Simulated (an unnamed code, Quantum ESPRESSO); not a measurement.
# honeycomb ZnS, 1 layer in a field-effect set-up, part 2 of 7

Aim: where the induced charge goes and how the bands change when honeycomb ZnS, 1 layer is doped by a gate.

Quantum ESPRESSO 7.5; plane-wave DFT, PBE, GBRV ultrasoft pseudopotentials; geometry by the unnamed code with PAW datasets.

So far. Step 2 (Relaxation with the unnamed code): Little changed from the start: no atom moved by 0.005 Å and no cell edge by 0.1 %.

## 3. SCF with pw.x: neutral sheet, no gate

The neutral sheet is the reference for densities and bands.

Level of this step: plane-wave DFT, PBE, GBRV ultrasoft pseudopotentials (Quantum ESPRESSO 7.5).

The input, g0.in:

```
&control
  prefix = 'g0'
  outdir = './out'
  pseudo_dir = './pseudo'
  calculation = 'scf'
  tprnfor = .true.
  tefield = .true.
  dipfield = .true.
/
&system
  ibrav = 0
  nat = 2
  ntyp = 2
  ecutwfc = 40
  ecutrho = 200
  occupations = 'smearing'
  smearing = 'fd'
  degauss = 0.004
  edir = 3
  emaxpos = 0.251636
  eopreg = 0.01
  eamp = 0.0
  nbnd = 19
/
&electrons
  conv_thr = 1e-07
  mixing_beta = 0.4
  electron_maxstep = 120
  mixing_mode = 'local-TF'
/
ATOMIC_SPECIES
  S   32.0600  s_pbe_v1.4.uspp.F.UPF
  Zn  65.3800  zn_pbe_v1.uspp.F.UPF
CELL_PARAMETERS angstrom
  3.88999999998761 0.00000000000000 0.00000000000000
  -1.94499999999380 3.36883882071073 0.00000000000000
  0.00000000000000 0.00000000000000 22.00000000000000
ATOMIC_POSITIONS crystal
  S   0.666666666667 0.333333333333 0.500000000000
  Zn  0.333333333333 0.666666666667 0.500000000000
K_POINTS automatic
  12 12 1 0 0 0
```

Launch:

```sh
$ OMP_NUM_THREADS=1 mpirun -n 4 pw.x -nk 4 -in g0.in > g0.out
```

The log of the run:

```text
Program PWSCF v.7.5 starts
[citation notice left out]

     Parallel version (MPI & OpenMP), running on       4 processor cores
     Number of MPI processes:                 4
     Threads/MPI process:                     1

     MPI processes distributed on     1 nodes
[...]
Current dimensions of program PWSCF are:
     Max number of different atomic species (ntypx) = 10
     Max number of k-points (npk) =  40000
     Max angular momentum in pseudopotentials (lmaxx) =  4
     Presently no symmetry can be used with electric field

     K-points division:     npool     =       4
     Subspace diagonalization in iterative solution of the eigenvalue problem:
     a serial algorithm will be used

     G-vector sticks info
     --------------------
     sticks:   dense  smooth     PW     G-vecs:    dense   smooth      PW
     Sum         745     595    199                93007    66521   12269

     Using Slab Decomposition

     bravais-lattice index     =            0
     lattice parameter (alat)  =       7.3510  a.u.
     unit-cell volume          =    1945.5801 (a.u.)^3
     number of atoms/cell      =            2
     number of atomic types    =            2
     number of electrons       =        26.00
     number of Kohn-Sham states=           19
     kinetic-energy cutoff     =      40.0000  Ry
     charge density cutoff     =     200.0000  Ry
     scf convergence threshold =      1.0E-07
     mixing beta               =       0.4000
     number of iterations used =            8  local-TF  mixing
     Exchange-correlation= SLA  PW   PBE  PBE
                           (   1   4   3   4   0   0   0)

     celldm(1)=   7.351035  celldm(2)=   0.000000  celldm(3)=   0.000000
     celldm(4)=   0.000000  celldm(5)=   0.000000  celldm(6)=   0.000000

     crystal axes: (cart. coord. in units of alat)
               a(1) = (   1.000000   0.000000   0.000000 )
               a(2) = (  -0.500000   0.866025   0.000000 )
               a(3) = (   0.000000   0.000000   5.655527 )

     reciprocal axes: (cart. coord. in units 2 pi/alat)
               b(1) = (  1.000000  0.577350 -0.000000 )
               b(2) = (  0.000000  1.154701  0.000000 )
               b(3) = (  0.000000 -0.000000  0.176818 )

     PseudoPot. # 1 for S  read from file:
     ./pseudo/s_pbe_v1.4.uspp.F.UPF
     Pseudo is Ultrasoft + core correction, Zval =  6.0
     Generated by new atomic code, or converted to UPF format
     Using radial grid of  907 points,  6 beta functions with:
                l(1) =   0
                l(2) =   0
                l(3) =   1
                l(4) =   1
                l(5) =   2
                l(6) =   2
     Q(r) pseudized with  8 coefficients,  rinner =    1.300   1.300   1.300
                                                       1.300   1.300

     PseudoPot. # 2 for Zn read from file:
     ./pseudo/zn_pbe_v1.uspp.F.UPF
     Pseudo is Ultrasoft, Zval = 20.0
     Generated by new atomic code, or converted to UPF format
     Using radial grid of  943 points,  6 beta functions with:
                l(1) =   0
                l(2) =   0
                l(3) =   1
                l(4) =   1
                l(5) =   2
                l(6) =   2
     Q(r) pseudized with  8 coefficients,  rinner =    1.100   1.100   1.100
                                                       1.100   1.100

     atomic species   valence    mass     pseudopotential
     S                 6.00    32.06000     S ( 1.00)
     Zn               20.00    65.38000     Zn( 1.00)

     No symmetry found

   Cartesian axes

     site n.     atom                  positions (alat units)
         1        S      tau(   1) = (   0.5000000   0.2886751   2.8277635  )
         2        Zn     tau(   2) = (  -0.0000000   0.5773503   2.8277635  )

     number of k points=    74  Fermi-Dirac smearing, width (Ry)=  0.0040
                       cart. coord. in units 2pi/alat
        k(    1) = (   0.0000000   0.0000000   0.0000000), wk =   0.0138889
        k(    2) = (   0.0000000   0.0962250   0.0000000), wk =   0.0277778
        k(    3) = (   0.0000000   0.1924501   0.0000000), wk =   0.0277778
        k(    4) = (   0.0000000   0.2886751   0.0000000), wk =   0.0277778
        k(    5) = (   0.0000000   0.3849002   0.0000000), wk =   0.0277778
        k(    6) = (   0.0000000   0.4811252   0.0000000), wk =   0.0277778
        k(    7) = (   0.0000000  -0.5773503   0.0000000), wk =   0.0138889
        k(    8) = (   0.0833333   0.0481125   0.0000000), wk =   0.0277778
        k(    9) = (   0.0833333   0.1443376   0.0000000), wk =   0.0277778
        k(   10) = (   0.0833333   0.2405626   0.0000000), wk =   0.0277778
[...]
k(   74) = (  -0.5000000  -0.8660254   0.0000000), wk =   0.0138889

     Dense  grid:    93007 G-vectors     FFT dimensions: (  36,  36, 192)

     Smooth grid:    66521 G-vectors     FFT dimensions: (  30,  30, 180)

     Initial potential from superposition of free atoms

     starting charge      25.9998, renormalised to      26.0000

     negative rho (up, down):  8.721E-04 0.000E+00

     Adding external electric field

     Computed dipole along edir(3) :
        Dipole               -0.0000 Ry au,         -0.0000 Debye
        Dipole field         -0.0000 Ry au,

        Potential amp.        0.0000 Ry
        Total length         41.1582 bohr

     Starting wfcs are   17 randomized atomic wfcs +    2 random wfcs

     Self-consistent Calculation

     iteration #  1     ecut=    40.00 Ry     beta= 0.40
     Davidson diagonalization with overlap
     ethr =  1.00E-02,  avg # of iterations =  8.1

     Threshold (ethr) on eigenvalues was too large:
     Diagonalizing with lowered threshold

     Davidson diagonalization with overlap
     ethr =  5.71E-04,  avg # of iterations =  3.5

     negative rho (up, down):  1.768E-04 0.000E+00

     Adding external electric field

     Computed dipole along edir(3) :
        Dipole               -0.0332 Ry au,         -0.0843 Debye
        Dipole field         -0.0002 Ry au,

        Potential amp.        0.0176 Ry
        Total length         41.1582 bohr

     total energy              =    -485.75325001 Ry
     estimated scf accuracy    <       0.14588469 Ry

     iteration #  2     ecut=    40.00 Ry     beta= 0.40
[...]
negative rho (up, down):  8.108E-06 0.000E+00

[...]
Dipole               -0.1064 Ry au,         -0.2705 Debye
[...]
total energy              =    -485.72529259 Ry
     estimated scf accuracy    <       0.06494194 Ry

     iteration #  3     ecut=    40.00 Ry     beta= 0.40
[...]
negative rho (up, down):  3.014E-06 0.000E+00

[...]
Dipole               -0.1151 Ry au,         -0.2926 Debye
[...]
total energy              =    -485.73685512 Ry
     estimated scf accuracy    <       0.00237725 Ry

     iteration #  4     ecut=    40.00 Ry     beta= 0.40
[...]
negative rho (up, down):  2.781E-06 0.000E+00

[...]
Dipole               -0.1169 Ry au,         -0.2970 Debye
[...]
total energy              =    -485.73703860 Ry
     estimated scf accuracy    <       0.00057801 Ry

     iteration #  5     ecut=    40.00 Ry     beta= 0.40
[...]
negative rho (up, down):  8.652E-06 0.000E+00

[...]
Dipole               -0.1000 Ry au,         -0.2541 Debye
[...]
total energy              =    -485.73707663 Ry
     estimated scf accuracy    <       0.00028272 Ry

     iteration #  6     ecut=    40.00 Ry     beta= 0.40
[...]
negative rho (up, down):  2.637E-04 0.000E+00

[...]
Dipole               -0.0544 Ry au,         -0.1382 Debye
[...]
total energy              =    -485.73708913 Ry
     estimated scf accuracy    <       0.00016197 Ry

     iteration #  7     ecut=    40.00 Ry     beta= 0.40
[...]
negative rho (up, down):  5.636E-04 0.000E+00

[...]
Dipole               -0.0298 Ry au,         -0.0757 Debye
[...]
total energy              =    -485.73703178 Ry
     estimated scf accuracy    <       0.00018903 Ry

     iteration #  8     ecut=    40.00 Ry     beta= 0.40
[...]
negative rho (up, down):  5.356E-04 0.000E+00

[...]
Dipole               -0.0061 Ry au,         -0.0156 Debye
[...]
total energy              =    -485.73705818 Ry
     estimated scf accuracy    <       0.00003356 Ry

     iteration #  9     ecut=    40.00 Ry     beta= 0.40
[...]
negative rho (up, down):  6.639E-04 0.000E+00

[...]
Dipole               -0.0012 Ry au,         -0.0029 Debye
[...]
total energy              =    -485.73705705 Ry
     estimated scf accuracy    <       0.00001273 Ry

     iteration # 10     ecut=    40.00 Ry     beta= 0.40
[...]
negative rho (up, down):  7.475E-04 0.000E+00

[...]
Dipole               -0.0012 Ry au,         -0.0031 Debye
[...]
total energy              =    -485.73705897 Ry
     estimated scf accuracy    <       0.00000655 Ry

     iteration # 11     ecut=    40.00 Ry     beta= 0.40
[...]
negative rho (up, down):  7.492E-04 0.000E+00

[...]
Dipole               -0.0005 Ry au,         -0.0012 Debye
[...]
total energy              =    -485.73706070 Ry
     estimated scf accuracy    <       0.00000129 Ry

     iteration # 12     ecut=    40.00 Ry     beta= 0.40
[...]
negative rho (up, down):  7.491E-04 0.000E+00

[...]
Dipole               -0.0003 Ry au,         -0.0008 Debye
[...]
total energy              =    -485.73706047 Ry
     estimated scf accuracy    <       0.00000133 Ry

     iteration # 13     ecut=    40.00 Ry     beta= 0.40
[...]
negative rho (up, down):  7.387E-04 0.000E+00

[...]
Dipole               -0.0003 Ry au,         -0.0008 Debye
[...]
End of self-consistent calculation

          k = 0.0000 0.0000 0.0000 (  8381 PWs)   bands (ev):

  -129.0645 -83.2806 -83.2077 -83.2077 -16.4529 -10.5935 -10.5935  -9.9682
    -9.9682  -9.8592  -5.9275  -4.3756  -4.3756  -1.8355   1.0574   1.1671
     1.5246   2.0727   2.6717

          k = 0.0000 0.0962 0.0000 (  8361 PWs)   bands (ev):

  -129.0645 -83.2806 -83.2077 -83.2077 -16.4122 -10.5937 -10.5733  -9.9793
    -9.9694  -9.8564  -5.8573  -4.8621  -4.4966  -1.4003   1.1590   1.2233
     1.6185   2.1243   2.5526

          k = 0.0000 0.1925 0.0000 (  8349 PWs)   bands (ev):

  -129.0645 -83.2806 -83.2077 -83.2077 -16.2975 -10.5880 -10.5162 -10.0087
    -9.9727  -9.8492  -5.8090  -5.6578  -4.8048  -0.6747   1.3383   1.4168
     1.8702   2.2559   2.5173

          k = 0.0000 0.2887 0.0000 (  8325 PWs)   bands (ev):

  -129.0645 -83.2806 -83.2078 -83.2077 -16.1317 -10.5602 -10.4334 -10.0464
    -9.9771  -9.8397  -6.7939  -5.3623  -5.1871  -0.2270   1.2855   1.7190
     2.2736   2.4934   3.0374

          k = 0.0000 0.3849 0.0000 (  8321 PWs)   bands (ev):

  -129.0645 -83.2806 -83.2078 -83.2077 -15.9536 -10.4929 -10.3439 -10.0817
    -9.9815  -9.8306  -7.6620  -5.5393  -5.0296  -0.1488   0.9249   2.2177
     2.9031   2.9843   3.8554

          k = 0.0000 0.4811 0.0000 (  8298 PWs)   bands (ev):

  -129.0645 -83.2806 -83.2078 -83.2077 -15.8141 -10.3930 -10.2734 -10.1063
    -9.9848  -9.8240  -8.2958  -5.7844  -4.7514  -0.2060   0.5324   2.9551
     3.6960   3.7237   4.5478

[...]
the Fermi energy is    -2.9629 ev

!    total energy              =    -485.73706070 Ry
     estimated scf accuracy    <       0.00000003 Ry
     smearing contrib. (-TS)   =      -0.00000000 Ry
     internal energy E=F+TS    =    -485.73706070 Ry

     The total energy is F=E-TS. E is the sum of the following terms:
     one-electron contribution =   -1520.60197872 Ry
     hartree contribution      =     756.86585657 Ry
     xc contribution           =     -50.62811143 Ry
     ewald contribution        =     328.62717287 Ry
     electric field correction =       0.00000000 Ry

     convergence has been achieved in  13 iterations

     negative rho (up, down):  7.387E-04 0.000E+00

     Forces acting on atoms (cartesian axes, Ry/au):

     atom    1 type  1   force =     0.00000475   -0.00000354   -0.00006681
     atom    2 type  2   force =    -0.00000475    0.00000354    0.00006681

     Total force =     0.000095     Total SCF correction =     0.000270
     SCF correction compared to forces is large: reduce conv_thr to get better values

[...]
=------------------------------------------------------------------------------=
   JOB DONE.
=------------------------------------------------------------------------------=
```

Read from the output:

* free energy: -6608.7894 eV
* Fermi energy: -2.963 eV
* dipole along the normal: -1.67e-4 e·Å
* valence top, on the run's zero: -4.376 eV
* conduction bottom, on the run's zero: -1.835 eV

The run needed 13 iterations to bring the estimated error under 1e-07 Ry.

## 4. Density by pp.x

The density shows how far the electrons spill into the vacuum.

The input, g0.rho.in:

```
&inputpp
  prefix = 'g0'
  outdir = './out'
  filplot = 'g0.rho.dat'
  plot_num = 0
/
```

Launch:

```sh
$ OMP_NUM_THREADS=1 mpirun -n 4 pp.x -in g0.rho.in > g0.rho.out
```

The log of the run:

```text
[banner, memory and clock lines left out]
Program POST-PROC v.7.5 starts

          URL

     ./out/g0.save/

     IMPORTANT: XC functional enforced from input :
     Exchange-correlation= PBE
                           (   1   4   3   4   0   0   0)
     Any further DFT definition will be discarded
     Please, verify this is what you really want

     negative rho (up, down):  7.387E-04 0.000E+00

     Adding external electric field

     Computed dipole along edir(3) :
        Dipole               -0.0003 Ry au,         -0.0008 Debye
        Dipole field         -0.0000 Ry au,

        Potential amp.        0.0002 Ry
        Total length         41.1582 bohr

     Calling punch_plot, plot_num =   0
     Writing data to file  g0.rho.dat
     Message from routine chdens:
     namelist plot not found or invalid, exiting
```

Read from the output:

- electrons by integration: 26.00 e

Mean over planes. Table of valence density, planar mean by z:

z (Å), valence density, planar mean (e/Å³) and a bar:
```
        7       0.00 
        8       0.00 
        9       0.01 
       10       0.13 ##
       11       2.59 ##############################
       12       0.13 ##
       13       0.01 
       14       0.00 
       15       0.00
```

Valence density in the ca plane at fractional y = 0.333, with atoms of S within 0.2 Å of it. It is the smooth field of the valence electrons, not physical close to the nuclei.

Ten steps, logarithmic in the rise over the least value, from '0' (0.0 e/Å³) to '9' (1.0 e/Å³), each cell a mean:
```
00000000000000000135788875321000000000000000
00000000000000001246899997421000000000000000
00000000000000001257999998531000000000000000
00000000000000001257999998531000000000000000
00000000000000001246899997421000000000000000
00000000000000000135789875321000000000000000
00000000000000000124567664310000000000000000
00000000000000000123466653210000000000000000
00000000000000000123466653210000000000000000
00000000000000000124567654210000000000000000
```
Columns run along c (16.0 Å, from fractional 0.14 to 0.86 of the cell), rows up along a (3.9 Å). Atoms in or near the plane, at fractional coordinates: S at (0.50, 0.67).

## 5. Electrostatic potential

The neutral sheet's potential is written as the reference.

The input, g0.pot.in:

```
&inputpp
  prefix = 'g0'
  outdir = './out'
  filplot = 'g0.pot.dat'
  plot_num = 11
/
```

Launch:

```sh
$ OMP_NUM_THREADS=1 mpirun -n 4 pp.x -in g0.pot.in > g0.pot.out
```

[end of part 2 of 7]

[Logs are printed without paths, hosts, clocks, repeated set-up lines and the standing remarks that a program may print on its own settings, such as how far it seeks lower states.]

[Hosts, paths, dates, database ids (printed as entryN), source tags and the programs' standing remarks are cut or masked in the printed files.]

[Maps of the electrostatic potential energy from the unnamed code leave out the sawtooth potential of an applied field or a dipole correction, so their vacuum need not be flat; planar profiles and work functions include it.]
